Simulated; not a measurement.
## Al$_{3}$BP$_{4}$ (Pmn2_1) at 2 levels of theory

One geometry, relaxed with PBE; plane waves with PAW potentials, scalar-relativistic. No spin polarisation. Gaps are the least over mesh and band path; pressure is positive in compression.

```cif
data_structure
_symmetry_space_group_name_H-M 'P 1'
_symmetry_Int_Tables_number 1
_cell_length_a 7.4313
_cell_length_b 6.4330
_cell_length_c 6.1194
_cell_angle_alpha 90.000
_cell_angle_beta 90.000
_cell_angle_gamma 90.000
_cell_volume 292.54
loop_
_atom_site_label
_atom_site_type_symbol
_atom_site_fract_x
_atom_site_fract_y
_atom_site_fract_z
_atom_site_occupancy
Al1 Al 0.50000 0.84648 0.99766 1
Al2 Al 0.74751 0.67278 0.49896 1
Al3 Al 0.25249 0.67278 0.49896 1
Al4 Al 0.00000 0.15352 0.49766 1
Al5 Al 0.24751 0.32722 0.99896 1
Al6 Al 0.75249 0.32722 0.99896 1
B1 B 0.00000 0.82881 0.99839 1
B2 B 0.50000 0.17119 0.49839 1
P1 P 0.00000 0.82135 0.32782 1
P2 P 0.22102 0.68077 0.88772 1
P3 P 0.77898 0.68077 0.88772 1
P4 P 0.50000 0.87863 0.38775 1
P5 P 0.50000 0.17865 0.82782 1
P6 P 0.72102 0.31923 0.38772 1
P7 P 0.27898 0.31923 0.38772 1
P8 P 0.00000 0.12137 0.88775 1
```

| level | cutoff (eV) | k mesh | gap (eV) | pressure (GPa) |
| --- | --- | --- | --- | --- |
| PBE | 420 | 4×4×6 | 1.30 | 0.0 |

What comes out on the same cell with r2SCAN?

```json
{"level": "r2SCAN", "cutoff (eV)": "500", "k mesh": "4×4×6", "gap (eV)": "1.54", "pressure (GPa)": "-1.2"}
```

It was reached by relaxing an invented guess, and it needn't be the stable form of this composition.

Wall times with 16 atoms in the input, where recorded: PBE cell relaxation (2 runs), 47 to 83 s each; PBE single point, 3.6 min; r2SCAN single point, 5.8 min. They ran on one thread of Intel Xeon 6975P-C (Granite Rapids). Launch command: `dft run input.yaml --threads 1 --pin off --max-ram 2560MiB --backend cpu --events-out ev --progress --plain --runs-dir out`. Each time covers all that its run computed. The hosts were shared with other jobs. The program was a development build.
